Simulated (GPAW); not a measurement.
# AlCu (F-43m) in GPAW: convergence with basis set

Aim: find how far basis set must go before the results for AlCu settle, at PBE. This setting moves, with any that are tied to it; all else stays.

All numbers are computed with GPAW 26.7.0; they aren't measurements. Logs are shortened: lines on timing, memory, paths and dates and some standing lists are left out, and cuts for length are marked. The log counts tension as positive stress, the text compression.

## 1. The crystal as given

The structure is cubic, space group F-43m (No. 216). Conventional cell: a = 4.514 Å, b = 4.514 Å, c = 4.514 Å, α = 90.00°, β = 90.00°, γ = 90.00°. Al (site symmetry -43m) has 4 Cu at 1.95 Å as nearest neighbours. Cu (site symmetry -43m) is surrounded by 4 Al at 1.95 Å.

The cell was built by a generator and needn't be a form met in nature.

## 2. With basis set lcao:sz(dzp)

Contents of run.py:

```python
from ase import Atoms
from ase.dft.bandgap import bandgap
from ase.io import write
from gpaw import GPAW

atoms = Atoms(['Al', 'Cu'],
              cell=[[0.0, 2.25676728, 2.25676728],
                    [2.25676728, 0.0, 2.25676728],
                    [2.25676728, 2.25676728, 0.0]],
              scaled_positions=[[0.75, 0.75, 0.75],
                                [0.0, 0.0, 0.0]],
              pbc=True)

calc = GPAW(mode='lcao',
            h=0.16,
            basis='sz(dzp)',
            xc='PBE',
            kpts={'size': (10, 10, 10), 'gamma': True},
            occupations={'name': 'fermi-dirac', 'width': 0.05},
            convergence={'density': 1e-05, 'energy': 1e-05},
            maxiter=100,
            txt='gpaw.txt')
atoms.calc = calc
energy = atoms.get_potential_energy()
forces = atoms.get_forces()
calc.write('gs.gpw')
write('result.traj', atoms)
print(f'Energy: {energy:.6f} eV')
print('Forces (eV/A):')
print(forces.round(4))
print('Fermi level:', round(calc.get_fermi_level(), 4), 'eV')
print(f'Gap: {bandgap(calc)[0]:.4f} eV, direct: {bandgap(calc, direct=True)[0]:.4f} eV')
```

Potentials or basis: GPAW PAW data sets (gpaw-data 1.2.1), lcao:sz(dzp).

Started as:

```
$ OMP_NUM_THREADS=1 python run.py
```

Run time: 55 s. Hardware: 1 thread of Arm Neoverse V2, shared host; peak memory 0.16 GiB.

Results:

```
Free energy            : 0.0355 eV
Band gap on the k mesh : none (metal or under the smearing width)
```

## 3. With basis set lcao:szp(dzp)

run.py: that of step 2 with these lines changed.

```diff
@@ -15,3 +15,3 @@
             h=0.16,
-            basis='sz(dzp)',
+            basis='szp(dzp)',
             xc='PBE',
```

Potentials or basis: GPAW PAW data sets (gpaw-data 1.2.1), lcao:szp(dzp).

Started as:

```
$ OMP_NUM_THREADS=1 python run.py
```

It took 4 min on 1 thread of Arm Neoverse V2, shared host; peak memory 0.18 GiB.

What came out:

| Item | Value |
| --- | --- |
| Free energy | -1.3120 eV |
| Band gap on the k mesh | none (metal or under the smearing width) |

## 4. With basis set lcao:dz(dzp)

run.py: that of step 3 with these lines changed.

```diff
@@ -15,3 +15,3 @@
             h=0.16,
-            basis='szp(dzp)',
+            basis='dz(dzp)',
             xc='PBE',
```

Potentials or basis: GPAW PAW data sets (gpaw-data 1.2.1), lcao:dz(dzp).

Started as:

```
$ OMP_NUM_THREADS=1 python run.py
```

Wall time 85 s (1 thread of Arm Neoverse V2, shared host); peak memory 0.17 GiB.

Results:

| Quantity | Value |
| --- | --- |
| Free energy | -1.0601 eV |
| Band gap on the k mesh | none (metal or under the smearing width) |

## 5. With basis set lcao:dzp

run.py: that of step 4 with these lines changed.

```diff
@@ -15,3 +15,3 @@
             h=0.16,
-            basis='dz(dzp)',
+            basis='dzp',
             xc='PBE',
```

Potentials or basis: GPAW PAW data sets (gpaw-data 1.2.1), lcao:dzp.

Started as:

```
$ OMP_NUM_THREADS=1 python run.py
```

Run time: 4.8 min. Hardware: 1 thread of Arm Neoverse V2, shared host; peak memory 0.19 GiB.

Results (log left out):

```yaml
Free_energy: -1.5452 eV
Band_gap_on_the_k_mesh: none (metal or under the smearing width)
```

## 6. With basis set fd

run.py: that of step 5 with these lines changed.

```diff
@@ -13,5 +13,4 @@
 
-calc = GPAW(mode='lcao',
+calc = GPAW(mode='fd',
             h=0.16,
-            basis='dzp',
             xc='PBE',
@@ -19,2 +18,3 @@
             occupations={'name': 'fermi-dirac', 'width': 0.05},
+            nbands=17,
             convergence={'density': 1e-05, 'energy': 1e-05},
```

Potentials or basis: GPAW PAW data sets (gpaw-data 1.2.1), fd.

Started as:

```
$ OMP_NUM_THREADS=1 python run.py
```

It took 40 s on 1 thread of Arm Neoverse V2, shared host; peak memory 0.26 GiB.

It converged, with:

- Free energy: -2.0952 eV
- Band gap on the k mesh: none (metal or under the smearing width)

## 7. With basis set pw

run.py: that of step 6 with these lines changed.

```diff
@@ -3,3 +3,4 @@
 from ase.io import write
-from gpaw import GPAW
+from ase.units import GPa
+from gpaw import GPAW, PW
 
@@ -13,4 +14,3 @@
 
-calc = GPAW(mode='fd',
-            h=0.16,
+calc = GPAW(mode=PW(600),
             xc='PBE',
@@ -25,2 +25,3 @@
 forces = atoms.get_forces()
+stress = atoms.get_stress()
 calc.write('gs.gpw')
@@ -30,2 +31,3 @@
 print(forces.round(4))
+print('Stress (GPa):', (stress / GPa).round(3))
 print('Fermi level:', round(calc.get_fermi_level(), 4), 'eV')
```

Potentials or basis: GPAW PAW data sets (gpaw-data 1.2.1), pw.

Started as:

```
$ OMP_NUM_THREADS=1 python run.py
```

gpaw.txt:

```text
__  _  _
 | _ |_)|_||  |
 |__||  | ||/\| - 26.7.0

Input parameters:
  mode=PW(ecut=600.0),
  convergence={'density': 1e-05, 'energy': 1e-05},
  kpts=MonkhorstPack(size=(10, 10, 10), gamma=True),
  maxiter=100,
  nbands=17,
  occupations=Occupations(name='fermi-dirac', width=0.05),
  xc=XC(name='PBE')

Diagonalizing LCAO Hamiltonian
Converting LCAO to pw mode

                  Al

       Cu

Atoms  # Å, Bohr magnetons
|   | symbol |        x |        y |        z |    initial magnetic moments |
|---|--------|----------|----------|----------|-----------------------------|
| 0 |     Al | 3.385151 | 3.385151 | 3.385151 | ( 0.0000,  0.0000,  0.0000) |
| 1 |     Cu | 0.000000 | 0.000000 | 0.000000 | ( 0.0000,  0.0000,  0.0000) |

Unit cell  # Å
| periodic |        x |        y |        z |  lengths |    angles |
|----------|----------|----------|----------|----------|-----------|
|      yes | 0.000000 | 2.256767 | 2.256767 | 3.191551 | 60.000000 |
|      yes | 2.256767 | 0.000000 | 2.256767 | 3.191551 | 60.000000 |
|      yes | 2.256767 | 2.256767 | 0.000000 | 3.191551 | 60.000000 |

Number of symmetries: 24
Symmetry operations  # r_c * U_cc + t_c -> r_c
|    | kind |            matrix            |
|----|------|------------------------------|
|  0 |  E   |  1, 0, 0,  0, 1, 0,  0, 0, 1 |
|  1 |  σ   |  1, 0, 0,  0, 0, 1,  0, 1, 0 |
|  2 |  σ   |  1, 0,-1,  0, 1,-1,  0, 0,-1 |
|  3 |  C3  |  1, 0,-1,  0, 0,-1,  0, 1,-1 |
|  4 |  C3  |  1,-1, 0,  0,-1, 1,  0,-1, 0 |
|  5 |  σ   |  1,-1, 0,  0,-1, 0,  0,-1, 1 |
|  6 |  σ   |  0, 1, 0,  1, 0, 0,  0, 0, 1 |
|  7 |  C3  |  0, 1, 0,  0, 0, 1,  1, 0, 0 |
|  8 |  C2  |  0, 1,-1,  1, 0,-1,  0, 0,-1 |
|  9 |  S4  |  0, 1,-1,  0, 0,-1,  1, 0,-1 |
| 10 |  C3  |  0, 0, 1,  1, 0, 0,  0, 1, 0 |
| 11 |  σ   |  0, 0, 1,  0, 1, 0,  1, 0, 0 |
| 12 |  S4  |  0, 0,-1,  1, 0,-1,  0, 1,-1 |
| 13 |  C3  |  0, 0,-1,  0, 1,-1,  1, 0,-1 |
| 14 |  S4  |  0,-1, 1,  1,-1, 0,  0,-1, 0 |
| 15 |  C2  |  0,-1, 1,  0,-1, 0,  1,-1, 0 |
| 16 |  C3  |  0,-1, 0,  1,-1, 0,  0,-1, 1 |
| 17 |  S4  |  0,-1, 0,  0,-1, 1,  1,-1, 0 |
| 18 |  S4  | -1, 1, 0, -1, 0, 1, -1, 0, 0 |
| 19 |  C3  | -1, 1, 0, -1, 0, 0, -1, 0, 1 |
| 20 |  C3  | -1, 0, 1, -1, 1, 0, -1, 0, 0 |
| 21 |  S4  | -1, 0, 1, -1, 0, 0, -1, 1, 0 |
| 22 |  σ   | -1, 0, 0, -1, 1, 0, -1, 0, 1 |
| 23 |  C2  | -1, 0, 0, -1, 0, 1, -1, 1, 0 |

BZ-sampling:
  Number of BZ points: 1000
  Number of IBZ points: 47

  Monkhorst-Pack size: [10, 10, 10]
  Monkhorst-Pack shift: [0.05, 0.05, 0.05]

K-points  # in reciprocal-cell coordinates
|     |                                coordinates |     weight |
|-----|--------------------------------------------|------------|
|   0 | (  0.00000000,   0.00000000,   0.00000000) | 0.00100000 |
|   1 | (  0.10000000,   0.10000000,   0.00000000) | 0.00600000 |
|   2 | (  0.10000000,   0.10000000,   0.10000000) | 0.00800000 |
|   3 | (  0.20000000,   0.10000000,   0.10000000) | 0.01200000 |
|   4 | (  0.20000000,   0.20000000,   0.00000000) | 0.00600000 |
|   5 | (  0.20000000,   0.20000000,   0.10000000) | 0.02400000 |
|   6 | (  0.20000000,   0.20000000,   0.20000000) | 0.00800000 |
|   7 | (  0.30000000,   0.20000000,   0.10000000) | 0.02400000 |
|   8 | (  0.30000000,   0.20000000,   0.20000000) | 0.02400000 |
|   9 | (  0.30000000,   0.30000000,   0.00000000) | 0.00600000 |
| ... |                                            |            |
|  46 | (  0.50000000,   0.50000000,   0.50000000) | 0.00400000 |

Plane wave coefficients: 785
Cutoff: 600.0 eV

Spin-components: 1 (collinear spins)
Bands:           17
Projectors:      11
Spin-degeneracy: 2
Datatype:        complex128

Parallelization:
  kpt:    1
  domain: 1
  band:   1

Density:
  Valence electrons: 14.0
  Components: 1
  Grid points: [20 20 20]
  Charge: 0.0  # |e|

Potential:
  Grid points: [20 20 20]

species:
  Al:
    name:    Aluminium
    Z:       13.0
    valence: 3
    core:    10
    charge:  0.0  # [|e|]
    compensation charges:
      type: gauss
      rc: 0.34  # [Å]
      lmax: 2
    cutoffs:
      filter: 1.91  # [Å]
      core: 2.36  # [Å]
    projectors
    | kind |    occ | energy [eV] | rcut [Å] |
    |------|--------|-------------|----------|
    |   3s |  2.000 |      -7.753 |    1.085 |
    |   3p |  1.000 |      -2.712 |    1.085 |
    |    s |        |      19.459 |    1.085 |
    |    p |        |      24.499 |    1.085 |
    |    d |        |       0.000 |    1.085 |

    Using partial waves for Al as LCAO basis

  Cu:
    name:    Copper
    Z:       29.0
    valence: 11
    core:    18
    charge:  0.0  # [|e|]
    compensation charges:
      type: gauss
      rc: 0.33  # [Å]
      lmax: 2
    cutoffs:
      filter: 2.06  # [Å]
      core: 2.43  # [Å]
    projectors
    | kind |    occ | energy [eV] | rcut [Å] |
    |------|--------|-------------|----------|
    |   4s |  1.000 |      -4.609 |    1.164 |
    |   4p |  0.000 |      -0.698 |    1.164 |
    |   3d | 10.000 |      -5.039 |    1.058 |
    |    s |        |      22.603 |    1.164 |
    |    p |        |      26.513 |    1.164 |
    |    d |        |      22.172 |    1.058 |

    Using partial waves for Cu as LCAO basis

Reference energy: -51624.875106  # eV

eigensolver:
  PPCG
  Converge bands: occupied
  niter=2

density mixing:
  MSR1-Mixer
  Pratt-step length: 0.05
  Maximum mixing coefficient: 0.75
  Old densities: 10
  SVD Regularization: 0.005
  Good broyden scale: 1.0
  Trust region scale: 1.0
  Backstep threshold: 4.0
  History deletion threshold: 6.0
  Fourier metric: weight=20.0, sigma=0.015

occupation numbers:
  Fermi-Dirac:
    width: 0.0500  # eV

poisson solver:
  ecut: 4800.0  # eV

xc functional:
  name: PBE with 2 nearest neighbor stencil

convergence criteria:
- Maximum integral of absolute [dens]ity change: 1e-05 electrons / valence electron
- Maximum [total energy] change in last 3 cyles: 1e-05 eV / valence electron
- Maximum integral of absolute [eigenst]ate change: 4e-08 eV^2 / valence electron
maximum number of iterations: 100

SCF iterations
|iter     | |      energy | eigst |  dens |
|---------|-|-------------|-------|-------|
|iter:   1| |   -3.668405 | +0.42 |       |
|iter:   2| |   -2.922725 | -2.03 | -0.85 |
|iter:   3| |   -2.059506 | -1.53 | -0.98 |
|iter:   4| |   -2.001146 | -2.74 | -1.48 |
|iter:   5| |   -1.975588 | -2.19 | -1.70 |
|iter:   6| |   -1.976003 | -4.47 | -2.75 |
|iter:   7| |   -1.976028 | -4.62 | -3.00 |
|iter:   8| |   -1.976024c| -6.58 | -3.55 |
|iter:   9| |   -1.976024c| -6.91 | -3.84 |
|iter:  10| |   -1.976024c| -8.66c| -4.58 |
|iter:  11| |   -1.976024c| -7.54c| -4.93 |
|iter:  12| |   -1.976024c| -9.13c| -5.84c|

Converged in 12 steps
Energy contributions relative to reference atoms: (reference = -51624.875106)

Energy contributions:
  Kinetic:          49.892371
  Coulomb:         -37.706172
  Zero:              0.063519
  External:          0.000000
  Xc:              -14.222239
  Entropy:          -0.007007
  Spinorbit:         0.000000
  ----------------------------
  Free energy:      -1.979527
  Extrapolated:     -1.976024

dipole moment: (-7.076675, -7.076675, -7.076675)  # |e|*Ang

Fermi level: 10.191
Eigenvalues  # (at kpt = [0.000, 0.000, 0.000])
| band index |      eig [eV] | occ [0-2] |
|------------|---------------|-----------|
|          0 |        -1.879 |     2.000 |
|          1 |         3.904 |     2.000 |
|          2 |         3.904 |     2.000 |
|          3 |         3.904 |     2.000 |
|          4 |         4.487 |     2.000 |
|          5 |         4.487 |     2.000 |
|          6 |        17.660 |     0.000 |
|          7 |        17.660 |     0.000 |
|          8 |        17.660 |     0.000 |
|          9 |        20.307 |     0.000 |
|         10 |        20.307 |     0.000 |
|         11 |        20.307 |     0.000 |
|         12 |        24.901 |     0.000 |
|         13 |        25.506 |     0.000 |
|        ... |               |           |
|         16 |        27.497 |     0.000 |

No gap
No difference between direct/indirect transitions

Forces  # eV/Ang
|       x |        y |       z |
|---------|----------|---------|
| 0.00000 | -0.00000 | 0.00000 |  # Al   0
| 0.00000 | -0.00000 | 0.00000 |  # Cu   1

Stress tensor  # eV/Ang^3
|         x |         y |         z |
|-----------|-----------|-----------|
| -0.730329 | -0.000000 |  0.000000 |
| -0.000000 | -0.730329 |  0.000000 |
|  0.000000 |  0.000000 | -0.730329 |

# Writing to gs.gpw (mode='')
```

Wall time 12 s (1 thread of Arm Neoverse V2, shared host); peak memory 0.14 GiB.

Results:

```yaml
Free_energy: -1.9795 eV
Pressure: 117.0 GPa
Band_gap_on_the_k_mesh: none (metal or under the smearing width)
```

## 8. Result

| basis set | energy less the tightest run, at zero smearing (meV/atom) | SCF cycles | CPU time (s) | peak memory (GiB) |
| --- | --- | --- | --- | --- |
| lcao:sz(dzp) | 1007.65 | 9 | 55 | 0.16 |
| lcao:szp(dzp) | 333.88 | 10 | 240 | 0.18 |
| lcao:dz(dzp) | 460.27 | 10 | 85 | 0.17 |
| lcao:dzp | 217.28 | 10 | 290 | 0.19 |
| fd | -57.82 | 12 | 40 | 0.26 |
| pw | 0.00 | 12 | 12 | 0.14 |

Not settled before the last step: the energy (to 1 meV/atom). The tightest run that finished is the yardstick and may itself not be fully converged.

Caveats: with these Cu and Au data sets, volumes or pressures lay over 1.5 % or 2 GPa off other programs in two to four cells of ten; the pressure on the cell as given is tens of GPa.
